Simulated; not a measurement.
The calculation used an electronic-structure code, DFT PBE, scalar-relativistic, plane waves, PAW. Settings: cutoff 420 eV, Γ-centred meshes spaced at most about 0.3 Å⁻¹, and about 0.25 Å⁻¹ or finer for metals (2π included), Gaussian smearing. No spin polarisation.

These are static total energies at zero pressure.

Problem. Order these relaxed structures of Sn4As by energy, lowest first, with the energy over the lowest of them.
A.

```
CELL_PARAMETERS angstrom
4.46695 0.00000 0.00000
0.00000 4.46695 0.00000
0.00000 0.00000 7.31185
ATOMIC_POSITIONS crystal
Sn 0.00000 0.50000 0.78591
Sn 0.50000 0.00000 0.21409
Sn 0.00000 0.50000 0.21409
Sn 0.50000 0.00000 0.78591
As 0.50000 0.50000 0.50000
```

B.

```
CELL_PARAMETERS angstrom
-3.49488 3.49488 3.08690
3.49488 -3.49488 3.08690
3.49488 3.49488 -3.08690
ATOMIC_POSITIONS crystal
Sn 0.06323 0.49422 0.00000
Sn 0.49422 0.06323 0.00000
Sn 0.49422 0.49422 0.43100
Sn 0.06323 0.06323 0.56900
As 0.88489 0.88489 0.00000
```

C.

```
CELL_PARAMETERS angstrom
0.00000 5.30746 5.30746
5.30746 0.00000 5.30746
5.30746 5.30746 0.00000
ATOMIC_POSITIONS crystal
Sn 0.85146 0.44562 0.85146
Sn 0.85146 0.85146 0.44562
Sn 0.85146 0.85146 0.85146
Sn 0.44562 0.85146 0.85146
As 0.00000 0.00000 0.00000
```

D.

```
CELL_PARAMETERS angstrom
5.44018 0.00000 0.00000
0.00000 5.44018 0.00000
0.00000 0.00000 5.44018
ATOMIC_POSITIONS crystal
Sn 0.50000 0.00000 0.00000
Sn 0.00000 0.50000 0.00000
Sn 0.00000 0.00000 0.50000
Sn 0.50000 0.50000 0.50000
As 0.00000 0.00000 0.00000
```

E.

```
CELL_PARAMETERS angstrom
-3.37717 3.37717 3.37717
3.37717 -3.37717 3.37717
3.37717 3.37717 -3.37717
ATOMIC_POSITIONS crystal
Sn 0.00000 0.00000 0.50000
Sn 0.50000 0.00000 0.00000
Sn 0.50000 0.50000 0.50000
Sn 0.00000 0.50000 0.00000
As 0.00000 0.00000 0.00000
```

Solution. A (0 meV/atom), B (20 meV/atom), E (106 meV/atom), D (285 meV/atom), C (585 meV/atom). Forms: A P4/mmm; B I4mm; E Im-3m; D Pm-3m; C F-43m. Counting Sn atoms around As (those within 1.25 times the shortest such distance or 1.15 times the sum of covalent radii; a plus sign parts nearer from farther groups; the shortest distance is added where it is long for a bond): A has As 8 from 3.1 Å; B has As 4+4; E has As 8; D has As 6; C has As 4. Origin: A, C, D and E, invented; B, invented, then shaken at random and relaxed again. Shaken at random and relaxed again, E falls into B, 86 meV/atom lower, so it is a saddle point or a shallow minimum. Even the lowest of the cells shown lies +0.14 eV/atom against the elements.

For metals, differences of a few meV/atom aren't resolved. Cells without such a test can be saddle points. Some types were kept out of the candidates beforehand, so the set may lack a known form.
